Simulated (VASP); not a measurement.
```
B N
1.0
     2.50400    0.00000    0.00000
    -1.25200    2.16853    0.00000
     0.00000    0.00000   10.00000
B N
1 1
Direct
  0.33333 0.66667 0.50000
  0.66667 0.33333 0.50000
```

```json
{"orbitals": "PBE", "datasets": "PAW potentials of the _GW family", "k mesh": "3×3×1", "bands in all": "105", "response cutoff": "60 eV", "wave cutoff": "420.9 eV", "frequencies": "real axis, 48 points", "long-wave heads": "k·p", "q → 0 term": "probe-charge (Ewald) weight", "potentials": "B_GW, N_GW", "band sums": "cut at the band count"}
```

Program: VASP. The Kohn-Sham gap (from K to Γ) is 4.50 eV.

What G0W0 gap follows between the same band edges?

5.82 eV, a change of +1.32 eV. The valence edge moves by -1.27 eV (Z = 0.81) and the conduction edge by +0.04 eV (Z = 0.87).

The cell is a layer in vacuum without a cut of the Coulomb interaction, so its periodic images screen it and the result depends on vacuum and mesh. The mesh is coarse, so these are values at the stated settings, not converged ones. Band sums or response are cut, so the gap isn't at its basis limit. The gap is read among the points solved; the crystal's band edges can lie elsewhere.
